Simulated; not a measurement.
Method: DFT PBE, scalar-relativistic, plane waves, PAW. Cutoff 420 eV, Γ-centred meshes of about 0.25 Å⁻¹ or finer for metals and 0.3 Å⁻¹ for insulators (2π included), Gaussian smearing. No spin polarisation.

Relaxed forms of Be₂Se₃:

Cell 1. Space group P1 (No. 1), triclinic, a = 3.709 Å, b = 3.773 Å, c = 17.163 Å, α = 87.5°, β = 89.8°, γ = 60.6°. Be on its first site has 4 Se at 2.22–2.31 Å; Be on its second site is surrounded by 4 Se at 2.22–2.31 Å; around Be on its third site lie 4 Se at 2.22–2.32 Å; Se on its first site has 3 Be at 2.25–2.31 Å and 1 Se at 2.70 Å; 6 more sites not described.

Cell 2. Space group Imm2 (No. 44), orthorhombic, a = 3.594 Å, b = 8.880 Å, c = 6.006 Å. Be has 4 Se at 2.22–2.26 Å; Se on a site of symmetry m has 3 Be at 2.22–2.26 Å; Se on a site of symmetry mm2 has 2 Be at 2.22 Å.

Question: Order them by Kohn–Sham gap, widest first, and say which is lowest in energy.

Answer: Gaps on the mesh: 1.01 eV for cell 1, none for cell 2. Lowest in energy is cell 1; cell 2 lies 30 meV/atom higher. The lowest form also has the widest gap. Counting Se atoms around Be (those within 1.25 times the shortest such distance or 1.15 times the sum of covalent radii): cell 1 (P1, 20.9 Å³/atom) has Be 4; cell 2 (Imm2, 19.2 Å³/atom) has Be 4.

Gaps are read on each cell's k mesh and can be smaller between its points; Kohn–Sham gaps at this level usually fall short of measured ones, and a small gap can close altogether. The k mesh leaves some 4 meV/atom of noise in the energy of each metallic cell. Weakly bound directions are ill-defined at this level, which has no dispersion term (P1), and this can change margins and order among such cells. With atoms moved at random, cell 1 came back. Cell 2 had no clear such test and can be a saddle point. Some types were kept out of the candidates beforehand, so the set may lack a known form.

Run times: of two of the runs behind this (PBE cell relaxation; inputs of 5 to 10 atoms), the shorter needed 7.2 min of wall time and the longer 13 min, on one thread of Intel Xeon Platinum 8488C (Sapphire Rapids). Launch command: `dft run input.yaml --threads 1 --pin off --max-ram 2560MiB --backend cpu --events-out ev --progress --plain --runs-dir out`. The hosts were shared with other jobs. The program was a development build.
